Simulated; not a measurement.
# YMg (CsCl-type structure)

The computed numbers are results of PBEsol, scalar-relativistic (no spin polarisation) in a plane-wave PAW code at 420 eV, Γ-centred 8×8×8 mesh, 0.05 eV Gaussian smearing; PAW files: the program's generated set soft_2.

```
CELL_PARAMETERS angstrom
3.76111 0.00000 0.00000
0.00000 3.76111 0.00000
0.00000 0.00000 3.76111
ATOMIC_POSITIONS crystal
Y 0.00000 0.00000 0.00000
Mg 0.50000 0.50000 0.50000
```

The start was a prototype's sites filled with these elements; the Crystallography Open Database holds the compound in this structure.

Cell and atoms are those of this level's equilibrium.

Path: Γ–X–M–Γ–R–X | R–M, with Γ = (0.000, 0.000, 0.000), X = (0.000, 0.500, 0.000), M = (0.500, 0.500, 0.000), R = (0.500, 0.500, 0.500) in reciprocal vectors of the calculation's cell.

Question: Is it a metal or an insulator, and if it has a gap, where are the band edges on this path?

Answer: A metal: bands cross the Fermi level.

Levels between -3 and 5 eV from the Fermi level at the path's named points:
```tsv
point	below E_F (eV)	above E_F (eV)
Γ	-0.25 -0.25	3.62 3.62 3.62 4.80 4.80 4.80
X	-2.96 -2.73	0.53 1.59 1.59 3.91 4.97
M	-2.55 -0.42	0.03 0.03 2.16 2.16 4.94
R	-1.24 -1.24 -1.24	2.07 3.47 3.47 3.47
```

With 21 valence electrons in the calculation's cell and no magnetic order, the bands, two electrons each, can't all be full or empty: band theory demands a metal. (Only strong correlation, outside this picture, could make a Mott insulator of it.)

It took roughly 9 core-seconds on a shared host.

